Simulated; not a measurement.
Method: DFT PBE, scalar-relativistic, plane waves, PAW. Settings: cutoff 420 eV, Γ-centred meshes spaced at most about 0.3 Å⁻¹, and about 0.25 Å⁻¹ or finer for metals (2π included), Gaussian smearing. No spin polarisation.

All energies are static (0 K, no zero-point motion).

Two forms of Sn2Sb3Te2 were relaxed alike.

A.

```yaml
crystal:
  lattice:
    - [2.16825, 1.25184, 13.39290]
    - [-2.16825, 1.25184, 13.39290]
    - [0.00000, -2.50368, 13.39290]
  atoms:
    - { symbol: Sn, position: [0.71160, 0.71160, 0.71160] }
    - { symbol: Sn, position: [0.28840, 0.28840, 0.28840] }
    - { symbol: Sb, position: [0.00000, 0.00000, 0.00000] }
    - { symbol: Sb, position: [0.14693, 0.14693, 0.14693] }
    - { symbol: Sb, position: [0.85307, 0.85307, 0.85307] }
    - { symbol: Te, position: [0.42251, 0.42251, 0.42251] }
    - { symbol: Te, position: [0.57749, 0.57749, 0.57749] }
```

B.

```yaml
crystal:
  lattice:
    - [2.20212, 1.27139, 12.75129]
    - [-2.20212, 1.27139, 12.75129]
    - [0.00000, -2.54279, 12.75129]
  atoms:
    - { symbol: Sn, position: [0.71294, 0.71294, 0.71294] }
    - { symbol: Sn, position: [0.28706, 0.28706, 0.28706] }
    - { symbol: Sb, position: [0.57458, 0.57458, 0.57458] }
    - { symbol: Sb, position: [0.42542, 0.42542, 0.42542] }
    - { symbol: Sb, position: [0.00000, 0.00000, 0.00000] }
    - { symbol: Te, position: [0.85964, 0.85964, 0.85964] }
    - { symbol: Te, position: [0.14036, 0.14036, 0.14036] }
```

Question: Which arrangement of the elements on these sites is preferred, and by what margin?

Answer: A is lower, by 89 meV/atom. The two share one framework of sites and differ in which element sits where. A has space group R-3m (No. 166), 31.2 Å³/atom and no gap on its mesh; B has space group R-3m (No. 166), 30.6 Å³/atom and no gap. Counting Sb or Te atoms around Sn (for each partner element, those within 1.25 times its shortest distance or 1.15 times the sum of covalent radii, where it is the nearest in units of that sum or under 1.3), A and B both have Sn 6. A holds Sb–Sb nets (shortest 2.96 Å); in B the shortest Sb–Sb distance is 4.34 Å. In A, Sn is surrounded by 3 Te at 3.07 Å and 3 Sb at 3.09 Å; Sb on a site of symmetry -3m has 6 Sn at 3.09 Å; Te has 3 Sn at 3.07 Å and 3 Sb at 3.41 Å; 1 more site not described. In B, Sn has 6 Sb at 3.09–3.10 Å; around Sb on a site of symmetry 3m lie 3 Sn at 3.09 Å and 3 Te at 3.14 Å; Te is surrounded by 3 Sb at 3.14 Å and 3 Te at 3.24 Å; 1 more site not described. Both come from invented guesses.

Spin–orbit coupling, which can matter for Sb and Te, is left out. In R-3m at 31.2 Å³/atom, R-3m at 30.6 Å³/atom an odd number of electrons in the primitive cell allows no gap without spin; a larger cell or a magnetic state could open one.
